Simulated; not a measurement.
Theory: DFT PBE, scalar-relativistic, plane waves, PAW. Each cell gets a short relaxation within its symmetry: 420 eV, a coarse mesh through Γ, smearing of 0.2 eV, at most 16 steps to 0.08 eV/Å and 0.8 GPa. No spin polarisation. Energies are free energies per atom, good to about 0.1 eV/atom between metallic cells, end volumes are rough, and groups of ends are read at 0.1 Å.

Two unrelaxed guesses for TaIn4:

A.

```xyz
10
Lattice="3.2000 0.0000 0.0000 0.0000 3.2000 0.0000 0.0000 0.0000 22.3000" Properties=species:S:1:pos:R:3 pbc="T T T"
Ta    0.0000    1.6000   21.4972
Ta    1.6000    0.0000    0.8028
In    0.0000    1.6000   12.3319
In    1.6000    0.0000    9.9681
In    0.0000    1.6000    2.8544
In    1.6000    0.0000   19.4456
In    0.0000    1.6000   17.0818
In    1.6000    0.0000   14.7180
In    1.6000    0.0000    5.2182
In    0.0000    1.6000    7.5820
```

B.

```xyz
5
Lattice="2.8959 -3.3403 0.0000 2.8959 3.3403 0.0000 0.0000 0.0000 6.0846" Properties=species:S:1:pos:R:3 pbc="T T T"
Ta    2.8959    0.0000    3.0423
In    1.4480    1.6702    1.7885
In    1.4480   -1.6702    4.2961
In    1.4480    1.6702    4.2961
In    1.4480   -1.6702    1.7885
```

**Question.** Which is lower as given, and which after relaxing?

**Answer.** As given, A is lower by 1.27 eV/atom. Relaxed, A is lower by 0.27 eV/atom, so the order holds. A goes from P4/nmm at 22.8 Å³/atom to P4/nmm at 25.3 Å³/atom and gains 0.06 eV/atom. B goes from Cmmm at 23.5 Å³/atom to P4/mmm at 26.4 Å³/atom and gains 1.06 eV/atom. The closest pair in A goes from Ta–Ta at 2.77 Å to Ta–Ta at 2.79 Å. The closest pair in B goes from In–In at 2.51 Å to Ta–In at 2.90 Å. At the end: counting all near atoms (those within 1.25 times the shortest distance at each site; a plus sign parts nearer from farther groups; a slash parts the counts of unlike sites), A has Ta 12, In 12/8+5 and B has Ta 8, In 7.

These runs have no spin–orbit coupling, which can matter for Ta.

Of two of the runs behind this (PBE cell relaxation; inputs of 5 to 10 atoms), the shorter took 33 s of wall time and the longer 41 s, on one thread of Arm Neoverse V2. Launch command: `dft run input.yaml --threads 1 --pin off --max-ram 2560MiB --backend cpu --events-out ev --progress --plain --runs-dir out`. The hosts were shared with other jobs. The program was a development build.
